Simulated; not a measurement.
**LaGe, a known structure type with other elements, at an estimated volume**

```
Ge La
1.0
    -4.19031   -0.01368    0.00851
    -0.01605   -4.83013    0.00233
    -0.00372    2.41232    5.71677
Ge La
2 2
Direct
  0.73956 0.06832 0.19504
  0.23072 0.92157 0.88666
  0.78560 0.36564 0.71635
  0.24022 0.65587 0.32109
```

Method: r2SCAN, no spin polarisation; PAW, plane waves to 500 eV, 4×4×3 (shifted by 0.5, 0, 0.5 steps) mesh, methfessel-paxton occupations (width 0.1631 eV), atoms fixed.

Problem. Where is the largest force?

Solution. The largest is on La3: 1.58 eV/Å, components (0.63, 0.48, 1.36). It makes 145° with the line to a nearest neighbour, Ge1 at 2.99 Å, pointing away from it.

Problem. What is the formation energy?

Solution. -0.80 eV an atom against the elements' usual phases (free molecules for gases, crystals otherwise, with no correction for O₂ or N₂), so it is bound against them; other compounds may still compete. Relaxing would lower it.

Problem. Give the Bader charges.

Solution. Bader charges in e: La +1.25, Ge -1.25. In the mean La gives up most and Ge takes most.

Problem. Is there a gap?

Solution. It is a metal, with about 3.9 states/eV a cell as the mean within 0.25 eV of the Fermi level, mostly La d (68 %) and Ge p (19 %).

Problem. Describe some of the short contacts.

Solution. Ge–Ge at 2.71 Å: least valence density 0.32 e/Å³ and ELF 0.62 there. Ge–La at 2.99 Å: least valence density 0.23 e/Å³ and ELF 0.21 there. Both are smooth PAW fields, read partly inside the augmentation spheres.

Origin: a known structure type with other elements, at an estimated volume, so it need not be a known compound. Caveats: the k mesh is coarse if the cell is a metal; atoms or cell far from equilibrium; wide smearing; f levels without a U or exact exchange are poorly placed.

Timing: the run behind this (4 atoms in its input) took 34 s (wall time) on one thread (processor not recorded). The program was a development build.
